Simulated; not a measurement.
## ScAl2: rattling a relaxed structure

The cell was found from a structure generator's guess, not taken from experiment.

Theory: DFT PBE, scalar-relativistic, plane waves, PAW. Settings: cutoff 420 eV, Γ-centred mesh 18×18×8 on the computed 3-atom cell, Gaussian smearing of 0.10 eV; no spin polarisation.

The cell below (3 atoms, space group P-3m1 (No. 164)) is relaxed within its symmetry.

```
Sc Al
1.0
     3.05934    0.00000    0.00000
    -1.52967    2.64947    0.00000
     0.00000    0.00000    7.13551
Sc Al
1 2
Cartesian
  0.0000 0.0000 0.0000
  0.0000 1.7663 4.6881
  1.5297 0.8832 2.4474
```

For the test a repeat of it with 6 atoms (edges 3.06, 5.30, 7.14 Å) was strained at random (σ = 1.5 % a component), the atoms were moved at random (σ = 0.10 Å), and all was relaxed again on a coarse 8×4×4 mesh (in the run’s order of axes) with 0.20 eV smearing, with no symmetry imposed.

Task: Does it come back?

Result: It doesn't return. The energy falls by 109 meV/atom on that mesh, the volume changes by 0.3 %, and the end has space group R-3m (No. 166) at a loose tolerance. Relaxed again on an 18×18×18 mesh with 0.10 eV smearing, the new structure lies 108 meV/atom below the first (mesh in the axes of the run's cell; the cell below is made exact in the group named). Space group R-3m (No. 166), trigonal, a = 3.135 Å, c = 20.437 Å. Sc is surrounded by 6 Al at 2.96 Å and 6 Sc at 3.13 Å; Al is surrounded by 3 Al at 2.79 Å, 3 Sc at 2.96 Å and 6 Al at 3.13 Å.

```yaml
crystal:
  lattice:
    - [1.56748, 0.90498, 6.81233]
    - [-1.56748, 0.90498, 6.81233]
    - [0.00000, -1.80997, 6.81233]
  atoms:
    - { symbol: Sc, position: [0.00000, 0.00000, 0.00000] }
    - { symbol: Al, position: [0.21857, 0.21857, 0.21857] }
    - { symbol: Al, position: [0.78143, 0.78143, 0.78143] }
```

Wall-clock times, where recorded: PBE single point (6 atoms), 3.2 s; PBE cell relaxation (3 runs, 3 to 6 atoms), 21 s to 2 min each. They ran on one thread of Intel Xeon 6975P-C (Granite Rapids). Launch command: `dft run input.yaml --threads 1 --pin off --max-ram 2560MiB --backend cpu --events-out ev --progress --plain --runs-dir out`. Each time covers all that its run computed. The hosts were shared, and the program was a development build.
